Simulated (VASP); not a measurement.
The system is TiSb.

```
Ti Sb
1.0
     0.00000    3.21951    3.21951
     3.21951    0.00000    3.21951
     3.21951    3.21951    0.00000
Ti Sb
1 1
Direct
  0.00000 0.00000 0.00000
  0.25000 0.25000 0.25000
```

The cell comes from a database or a generator and needn't be the stable form of this composition.

The cell isn't the ideal one: cell and atoms relaxed from a first guess.

| Item | Value |
| --- | --- |
| Program | VASP 6.6.1 |
| Task | relaxation of cell and atoms |
| Functional | PBE |
| Potentials or basis | VASP PAW PBE potentials, release 64 (Ti_sv, Sb) |
| Cutoff | 600 eV |
| k mesh | 9 × 9 × 9 |
| Occupations | fermi-dirac, width 0.05 eV |
| Spin | no spin polarisation |

At the start: pressure -3.7 GPa; volume 33.37 Å³/atom.

How do energy, volume and symmetry change on relaxing?

Over 3 steps the energy falls by 32.8 meV/atom and the volume is 30.71 Å³/atom (-8.0 %); space group F-43m (No. 216, to 0.05 Å).

The path:
| step | energy change (eV) | largest force (eV/Å) | pressure (GPa) | volume (Å³) |
| --- | --- | --- | --- | --- |
| 1 | 0.0000 | 0.0000 | -3.69 | 66.74 |
| 2 | -0.0560 | 0.0000 | 1.68 | 59.60 |
| 3 | -0.0656 | 0.0000 | 0.02 | 61.43 |

Final structure:
```
Ti Sb
1.0
     0.00000    3.13165    3.13165
     3.13165    0.00000    3.13165
     3.13165    3.13165    0.00000
Ti Sb
1 1
Direct
  0.00000 0.00000 0.00000
  0.25000 0.25000 0.25000
```

Cost: the PBE cell relaxation behind this (2 atoms in its input) took 2.8 min on one MPI rank of Intel Xeon Platinum 8488C (Sapphire Rapids). The command was `mpirun -np 1 vasp_std > vasp.out`. The host was shared, so the time is rough.
